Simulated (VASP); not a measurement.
# CdS: GW band gap, scheme by scheme

CdS, F-43m (no. 216), 2 atoms in the cell. PBE, GW; PAW potentials Cd_GW, S_GW (PBE set).

| GW scheme | Iterations | Frequency points | Quasiparticle gap on the mesh (eV) | Gap of the starting point on the mesh (eV) | Quasiparticle gap at the zone centre (eV) | Starting gap at the zone centre (eV) | Correction of the gap between the band edges on the mesh (eV) |
|---|---|---|---|---|---|---|---|
| G0W0 low-scaling | 1 | 12 | 1.90 | 1.13 | 1.90 | 1.13 | 0.77 |
| G0W0 | 1 | 96 | 1.92 | 1.13 | 1.92 | 1.13 | 0.79 |
| evGW | 4 | 96 | 2.38 | 1.13 | 2.38 | 1.13 | 1.26 |
| QSGW | 5 | 96 | 2.82 | 1.13 | 2.82 | 1.13 | 1.70 |

Limits: the gaps are those between levels on the mesh, so a band edge that lies off it isn't seen; rows 3, 4: the gap still moves in the last iteration.

## Input of the first row

INCAR.step1:
```
  PREC = Accurate
  ENCUT = 300
  ISMEAR = 0
  SIGMA = 0.05
  LASPH = True
  LREAL = False
  GGA = PE
  ALGO = Normal
  EDIFF = 1E-8
  NELM = 150
  LWAVE = True
  LCHARG = False
  KPAR = 4
```

INCAR.step2, as INCAR.step1 but for:
```
- ALGO = Normal
- NELM = 150
+ ALGO = Exact
+ NELM = 1
+ ISTART = 1
+ NBANDS = 236
+ LOPTICS = True
```

INCAR.step3:
```
  PREC = Accurate
  ENCUT = 300
  ISMEAR = 0
  SIGMA = 0.05
  LASPH = True
  LREAL = False
  GGA = PE
  ALGO = G0W0R
  NBANDS = 236
  NBANDSGW = 13
  ENCUTGW = 160
  NOMEGA = 12
  PRECFOCK = Fast
  ISTART = 1
  LWAVE = False
  LCHARG = False
  MAXMEM = 1800
  LFOCKSTD = True
```

KPOINTS:
```
k-points
0
Gamma
  4 4 4
```

POSCAR:
```
CdS
1.0
    0.0000000000      2.9165000000      2.9165000000
    2.9165000000      0.0000000000      2.9165000000
    2.9165000000      2.9165000000      0.0000000000
Cd S
1 1
Direct
    0.0000000000      0.0000000000      0.0000000000
    0.7500000000      0.7500000000      0.7500000000
```

Commands (each step's output is kept before the next begins):
```
cat potpaw_PBE.64/Cd_GW/POTCAR potpaw_PBE.64/S_GW/POTCAR > POTCAR
cp INCAR.step1 INCAR
mpirun -np 4 vasp_std > vasp.out
cp INCAR.step2 INCAR
mpirun -np 4 vasp_std > vasp.out
cp INCAR.step3 INCAR
mpirun -np 4 vasp_std > vasp.out
```

Changes of the last row against the first:
```
(step 3)
- ALGO = G0W0R
- NBANDSGW = 13
- NOMEGA = 12
- MAXMEM = 1800
- LFOCKSTD = True
+ ALGO = QPGW
+ NBANDSGW = 19
+ NOMEGA = 96
+ NELMGW = 5
+ OMEGAMAX = 20
+ LOPTICS = True
+ LPEAD = True
+ KPAR = 4
```

VASP 6.6.1 took 524 s on 4 cores (AMD EPYC 9R45 (Zen 5)), a shared host.
